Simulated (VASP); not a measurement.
B9HN10, 20 atoms in the cell. The cell holds a slab with vacuum, 20 atoms: a = 7.530 Å, b = 7.530 Å, c = 12.000 Å, α = 90.00°, β = 90.00°, γ = 120.00°. The cell was built by a generator and needn't be a form met in nature.

- Program: VASP 6.6.1
- Task: single point
- Functional: PBE
- Dispersion: D3(BJ)
- Potentials or basis: VASP PAW PBE potentials, release 64 (B, N, H)
- Cutoff: 520 eV
- k mesh: 2 × 2 × 1
- Occupations: fermi-dirac, width 0.05 eV
- Spin: no spin polarisation
- Dipole correction: no
- Further INCAR settings: LREAL = Auto; ALGO = Fast; EDIFF = 1e-06; NBANDS = 55

Potentials or basis: VASP PAW PBE potentials, release 64 (B, N, H).

The run is started by

```console
$ cat potpaw_PBE.64/B/POTCAR potpaw_PBE.64/N/POTCAR potpaw_PBE.64/H/POTCAR > POTCAR
$ mpirun -np 1 vasp_std > vasp.out
```

Hardware: 1 thread of Intel(R) Xeon(R) 6975P-C (Granite Rapids) (shared host).

Problem. How long does it take, and how much memory?

Solution. Run time: 3.6 min on 1 thread of Intel(R) Xeon(R) 6975P-C (Granite Rapids), on a shared host, peak memory 0.6 GiB. Counts: scf iterations 23, k points 4.
